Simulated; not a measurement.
Level of theory: DFT PBE, scalar-relativistic, plane waves, PAW. Settings: cutoff 420 eV, Γ-centred meshes spaced at most about 0.3 Å⁻¹, and about 0.25 Å⁻¹ or finer for metals (2π included), Gaussian smearing. No spin polarisation.

Temperature and zero-point effects are left out.

Two relaxed structures of CsLi2GaN2:

A.

```xyz
12
Lattice="6.3064 0.0000 0.0000 2.4555 6.1023 0.0000 2.3041 1.3817 7.1458" Properties=species:S:1:pos:R:3 pbc="T T T"
Cs    4.3070    3.3725    1.9671
Cs    6.7590    4.1115    5.1787
Li    7.1695    6.4608    2.4629
Li    8.3087    7.1553    6.0876
Li    2.7573    0.3287    1.0582
Li    3.8964    1.0231    4.6828
Ga    0.0000    0.0000    0.0000
Ga    1.1520    0.6909    3.5729
N     5.2834    6.6231    3.0567
N     6.4080    7.0168    6.7087
N     4.6579    0.4672    0.4370
N     5.7825    0.8608    4.0890
```

B.

```xyz
6
Lattice="5.1719 0.0000 0.0000 -2.5859 4.4790 0.0000 0.0000 0.0000 7.5242" Properties=species:S:1:pos:R:3 pbc="T T T"
Cs    0.0000    0.0000    0.0000
Li    0.0000    2.9860    2.4595
Li    0.0000    2.9860    5.0646
Ga    0.0000    0.0000    3.7621
N     0.0000    2.9860    6.9327
N     0.0000    2.9860    0.5915
```

Task: Which would you expect to be lower, and how large is the difference?

Result: A is lower, by 0.35 eV/atom. A has space group P-1 (No. 2), 22.9 Å³/atom and a gap of 1.09 eV on its mesh; B has space group P-6m2 (No. 187), 29.0 Å³/atom and no gap. Counting N atoms around Cs, Ga and Li (those within 1.25 times the shortest such distance or 1.15 times the sum of covalent radii; a plus sign parts nearer from farther groups; the shortest distance is added where it is long for a bond), A has Cs 5, Li 3, Ga 2 and B has Cs 6, Li 1, Ga 6+6 from 4.4 Å. B holds N–N pairs (shortest 1.18 Å); in A the shortest N–N distance is 3.15 Å. The denser one is the lower, and pressure would at first widen the difference. In A, Cs is surrounded by 1 Li at 3.08 Å, 5 N at 3.30–3.60 Å, 1 Li at 3.32 Å and 2 Li at 3.53–3.61 Å; around Li on its first site lie 3 N at 1.98–2.03 Å, 2 Li at 2.41–2.46 Å, 2 Ga at 2.95–2.98 Å, 1 Cs at 3.08 Å and 1 Cs at 3.61 Å; around Ga on its first site lie 2 N at 1.77 Å, 4 Li at 2.95–2.97 Å, 2 Li at 3.72 Å, 2 Ga at 3.82 Å and 2 Cs at 3.84 Å; N on its first site has 1 Ga at 1.76 Å, 3 Li at 1.98–2.01 Å, 2 N at 3.15–3.20 Å, 2 Cs at 3.39–3.56 Å and 1 N at 3.52 Å; 3 more sites not described. In B, Cs is surrounded by 6 N at 3.04 Å, 2 Ga at 3.76 Å, 6 Li at 3.87 Å and 6 Cs at 5.17 Å; Li has 1 N at 1.87 Å, 1 Li at 2.61 Å, 1 N at 3.05 Å, 3 Ga at 3.26 Å and 3 Cs at 3.87 Å; Ga has 6 Li at 3.26 Å and 2 Cs at 3.76 Å; N is surrounded by 1 N at 1.18 Å, 1 Li at 1.87 Å, 3 Cs at 3.04 Å and 1 Li at 3.05 Å. Origin: A, invented, then shaken at random and relaxed again; B, invented.

Kohn–Sham gaps at this level usually fall short of measured ones. A magnetic state wasn't ruled out in cells without spin, among them P-6m2. Cells relaxed within their symmetry can be saddle points.
